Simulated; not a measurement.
Single point with PBE, spin-orbit coupling. Cutoff 420 eV, PAW datasets, 6×6×6 Γ-centred k mesh, fermi-dirac filling (width 0.1 eV).

Computed maps in the lattice plane spanned by b (left to right, 3.87 Å, 12 points from zero) and c (bottom to top, 3.87 Å, 12 points from zero), 90° apart, at height 0.500 along a. The fields are smooth PAW ones with compensation charges, not the true ones near nuclei.

Valence density. Digits on a logarithmic scale: 0 up to 0.03 e/Å³, each further digit a factor of 1.6, 9 from 1.3 e/Å³ up:
```
123589998532
333468986433
654457775445
986579997568
998799999789
999799999799
998799999789
986579997568
654457775445
333468986433
123589998532
113699999631
```

Spin density, z component. Ten even steps from '0' (-8.45 e/Å³) to '9' (0.02 e/Å³):
```
999999999999
999999999999
999999999999
999999999999
999998689999
999996069999
999998689999
999999999999
999999999999
999999999999
999999999999
999999999999
```

Problem. The cell is CaCoO3. Which atoms lie within 0.2 Å of this plane, and where (fractions of b and c)?

Solution. Co at (0.50, 0.50), O at (0.00, 0.50), O at (0.50, 0.00). The whole cell:
```
Ca Co O
1.0
     3.86511    0.00000    0.00000
     0.00000    3.86511    0.00000
     0.00000    0.00000    3.86511
Ca Co O
1 1 3
Direct
  0.00000 0.00000 0.00000
  0.50000 0.50000 0.50000
  0.00000 0.50000 0.50000
  0.50000 0.00000 0.50000
  0.50000 0.50000 0.00000
```

Magnetic state (reached from a saved solution, and it need not be the lowest): Co2 along (0.18, -0.08, -0.98).

Origin: a known structure type with other elements, at an estimated volume, so it need not be a known compound. Caveats: atoms or cell far from equilibrium.

Cost: the run behind this (5 atoms in its input) took 2.7 min of wall time on 2 threads (processor not recorded). The program was a development build.
